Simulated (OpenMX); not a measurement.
Input of an OpenMX 3.8.5 run:

Contents of TaTe.dat:

```
System.CurrrentDirectory             ./
System.Name                          TaTe
DATA.PATH                            ./DFT_DATA13
level.of.stdout                      1
level.of.fileout                     0
Species.Number                       2
<Definition.of.Atomic.Species
  Ta  Ta7.0-s3p2d2f1         Ta_PBE13
  Te  Te7.0-s3p2d2f1         Te_PBE13
Definition.of.Atomic.Species>

Atoms.Number                         2
Atoms.SpeciesAndCoordinates.Unit     FRAC
<Atoms.SpeciesAndCoordinates
    1  Ta    0.0000000000    0.0000000000    0.0000000000   6.500  6.500
    2  Te    0.5000000000    0.5000000000    0.5000000000   8.000  8.000
Atoms.SpeciesAndCoordinates>

Atoms.UnitVectors.Unit               Ang
<Atoms.UnitVectors
     3.6892845018    0.0000000000    0.0000000000
     0.0000000000    3.6892845018    0.0000000000
     0.0000000000    0.0000000000    3.6169455900
Atoms.UnitVectors>

scf.XcType                           GGA-PBE
scf.SpinPolarization                 off
scf.ElectronicTemperature            580.226
scf.energycutoff                     500.0
scf.maxIter                          100
scf.EigenvalueSolver                 band
scf.Kgrid                            5 5 5
scf.Mixing.Type                      rmm-diisk
scf.Init.Mixing.Weight               0.05
scf.Min.Mixing.Weight                0.001
scf.Max.Mixing.Weight                0.3
scf.Mixing.History                   25
scf.Mixing.StartPulay                8
scf.criterion                        1.0e-8
scf.stress.tensor                    on
MD.Type                              nomd
Band.dispersion                      on
Band.Nkpath                          9
<Band.kpath
    8   0.000000  0.000000  0.000000    0.000000  0.500000  0.000000  G X
    8   0.000000  0.500000  0.000000    0.500000  0.500000  0.000000  X M
   11   0.500000  0.500000  0.000000    0.000000  0.000000  0.000000  M G
    8   0.000000  0.000000  0.000000    0.000000  0.000000  0.500000  G Z
    8   0.000000  0.000000  0.500000    0.000000  0.500000  0.500000  Z R
    8   0.000000  0.500000  0.500000    0.500000  0.500000  0.500000  R A
   11   0.500000  0.500000  0.500000    0.000000  0.000000  0.500000  A Z
    8   0.000000  0.500000  0.000000    0.000000  0.500000  0.500000  X R
    8   0.500000  0.500000  0.000000    0.500000  0.500000  0.500000  M A
Band.kpath>
```

Potentials or basis: OpenMX 2013 PBE set, Ta7.0-s3p2d2f1, Te7.0-s3p2d2f1, grid cutoff 500 Ry.

Launch:

```sh
$ openmx TaTe.dat -nt 1 > TaTe.std
```

Q: Predict the band gap along the path.

A: None (metal or under the smearing width).

Q: Predict the pressure.

A: -18.0 GPa.

Q: Predict the Mulliken charges.

A: Ta +0.88; Te -0.88 e.

Levels at the corners of the path, in eV from the Fermi level:
```
point  band 11  band 12  band 13  band 14  band 15  band 16  band 17  band 18
    Γ    -2.10    -2.08    -1.74    -1.74    -1.42     0.39     0.90     1.03
    X    -7.34    -2.69    -2.40    -1.47     1.19     1.81     3.65     3.66
    M    -5.19    -5.19    -2.91    -0.07    -0.07    -0.02     0.71     2.13
    Γ    -2.10    -2.08    -1.74    -1.74    -1.42     0.39     0.90     1.03
    Z    -7.33    -2.62    -2.62    -1.42     1.09     2.07     3.59     3.59
    R    -5.23    -5.10    -2.82    -0.25    -0.23    -0.21     0.56     2.19
    A    -5.59    -5.52    -5.52     1.26     1.26     1.29     2.23     2.33
  Z|X    -7.33    -2.62    -2.62    -1.42     1.09     2.07     3.59     3.59
  R|M    -5.23    -5.10    -2.82    -0.25    -0.23    -0.21     0.56     2.19
    A    -5.59    -5.52    -5.52     1.26     1.26     1.29     2.23     2.33
```

Caveat: spin-orbit coupling is left out, which moves the levels of the heavy elements; the basis of atomic orbitals isn't converged, which shifts pressures, moduli and gaps.

Cost: the PBE band structure behind this (2 atoms in its input) took 4.4 min on one thread of AMD EPYC 7R43 (Zen 3). The host was shared, so the time is rough.
